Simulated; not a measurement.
A plane-wave DFT run (scalar-relativistic PAW potentials unless the input names others): input and command.

```yaml
crystal:
  lattice:
    - [-1.0395075423, 1.0395075423, 4.4687677865]
    - [1.0395075423, -1.0395075423, 4.4687677865]
    - [1.0395075423, 1.0395075423, -4.4687677865]
  atoms:
    - { symbol: Be, position: [0.0, 0.0, 0.0] }
    - { symbol: B, position: [0.3294023026, 0.3294023026, 0.0] }
    - { symbol: B, position: [0.6705976974, 0.6705976974, 0.0] }
basis:
  ecutwfc: 420
kpoints:
  mp_grid: { grid: [30, 30, 30] }
hamiltonian:
  xc: pbe
scf:
  occupations: { method: gaussian, width: 0.1 }
  max_iter: 50
output:
  forces: true
  eigenvalues: true
  stress: true
magnetization:
  spin_polarized: "yes please"
```

```bash
dft run input.yaml --threads 1 --pin off --max-ram 2560MiB --backend cpu --events-out ev --progress --plain --runs-dir out
```

Task: Will this input run?

Result: The program refuses it, because of a value of the wrong type (magnetization.spin_polarized: not typed → "yes please"). Without that key it is accepted.

Abridged log:
```
Error: YAML parse error: error: line 24 column 19: invalid boolean (strict mode expects true/false)
  --> <input>:24:19
   |
22 |   stress: true
23 | magnetization:
24 |   spin_polarized: "yes please"
   |                   ^ invalid boolean (strict mode expects true/false)
```